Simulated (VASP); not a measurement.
Here is a VASP 6.6.1 calculation.

File INCAR:

```
SYSTEM = NaCl
PREC     = Accurate       ! precision mode
ENCUT    = 600            ! plane-wave cutoff, eV
EDIFF    = 1E-6           ! SCF threshold, eV
ISMEAR   = 0              ! smearing method
SIGMA    = 0.02           ! smearing width, eV
LREAL    = .FALSE.        ! projectors in reciprocal space
LASPH    = .TRUE.         ! aspherical terms in the spheres
NELM     = 100            ! most SCF steps
ALGO     = Normal         ! electronic algorithm
ISIF     = 3              ! what is computed and relaxed
LWAVE    = .FALSE.        ! write WAVECAR
LCHARG   = .FALSE.        ! write CHGCAR
GGA      = PE             ! functional
IBRION   = 2              ! ionic algorithm
NSW      = 100            ! ionic steps
EDIFFG   = -0.01          ! ionic threshold
```

File KPOINTS:

```
Automatic mesh
0
G
  6 6 4
  0 0 0
```

File POSCAR:

```
NaCl
1.0
    4.7789754129      0.0000000000      0.0000000000
   -2.3894877065      4.1387141117      0.0000000000
    0.0000000000      0.0000000000      5.6570269393
Na Cl
2 2
Direct
    0.6666666667      0.3333333333     -0.0000264867
    0.3333333333      0.6666666667      0.4999735133
    0.6666666667      0.3333333333      0.5000264867
    0.3333333333      0.6666666667      1.0000264867
```

Potentials or basis: VASP PAW PBE potentials, release 64 (Na_pv, Cl).

Run with:

```console
$ cat potpaw_PBE.64/Na_pv/POTCAR potpaw_PBE.64/Cl/POTCAR > POTCAR
$ mpirun -np 1 vasp_std > vasp.out
```

Question: Estimate the band gap on the k mesh.

Answer: 4.74 eV, direct.

Final structure:
```xyz
4
Lattice="4.7790 0.0000 0.0000 -2.3895 4.1387 0.0000 0.0000 0.0000 5.6570" Properties=species:S:1:pos:R:3 pbc="T T T"
Na    2.3895    1.3796    5.6569
Na    0.0000    2.7591    2.8284
Cl    2.3895    1.3796    2.8287
Cl    0.0000    2.7591    0.0001
```

Caveat: the relaxation stopped at its first step, so nothing moved. As with any semilocal functional, this PBE gap is likely too small.

The PBE cell relaxation behind this (4 atoms in its input) needed 34 s of wall time on one MPI rank of Intel Xeon Platinum 8488C (Sapphire Rapids). The host was shared with other jobs.
